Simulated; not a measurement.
Method: DFT PBE, scalar-relativistic, plane waves, PAW. The final run on the 12-atom cell used 420 eV, a Γ-centred 12×12×2 mesh, 0.10 eV smearing and collinear spin.

Energies over the elements count from the elements' standard structures at the same level, with no fitted energy shifts.

Question: Give a relaxed trial structure of a hexagonal metal with formula VMo3S8, with a formation energy near −0.89 eV/atom and a density near 3.9 g/cm³, in a cell of 12 atoms.

Answer: VMo3S8, space group P-6m2 (No. 187). V is surrounded by 6 S at 2.36 Å; around Mo on a site of symmetry -6m2 lie 6 S at 2.41 Å; around Mo on a site of symmetry 3m lie 6 S at 2.41 Å; S on its first site is surrounded by 3 Mo at 2.41 Å; 3 more sites not described.

Space group P-6m2 (No. 187). a = 3.184 Å, b = 3.184 Å, c = 28.762 Å, α = 90.00°, β = 90.00°, γ = 120.00°
```
atom  site  symmetry       x       y       z
   V    1b      -6m2  0.0000  0.0000  0.5000
  Mo    1a      -6m2  0.0000  0.0000  0.0000
  Mo    2h       3m.  0.3333  0.6667  0.2550
   S    2g       3m.  0.0000  0.0000  0.2007
   S    2g       3m.  0.0000  0.0000  0.6907
   S    2h       3m.  0.3333  0.6667  0.9457
   S    2h       3m.  0.3333  0.6667  0.4483
```

* Volume per atom: 21.0 Å³
* Density: 3.9 g/cm³
* Formation energy: −0.89 eV/atom
* Gap on the 12×12×2 mesh of the 12-atom cell: 0 eV (a metal)
* Net moment per atom: 0.08 μB
* Moment by site: V -0.8 μB

It was reached by relaxing an invented guess, and it needn't be the stable form of this composition. The answer needn't be unique; the calculation gave this one.

Weakly bound directions are ill-defined at this level, which has no dispersion term. No Hubbard U is applied to the 3d shell of V. The reference form of S is held partly by dispersion forces, which this level lacks. Another magnetic order may lie lower. A structure relaxed within its symmetry needn't be a true minimum. Site moments count only spheres around the atoms; the net moment includes the space between them.

Wall time of the runs with 12 atoms in the input, where recorded: PBE single point, 40 s; PBE cell relaxation (2 runs), 3.4 to 16 min each. They ran on 4 threads of AMD EPYC (Zen 3). Launch command: `dft run input.yaml --threads 4 --pin off --max-ram 8192MiB --backend cpu --events-out ev --progress --plain --runs-dir out`. Each time covers all that its run computed. The hosts were shared with other jobs. The program was a development build.
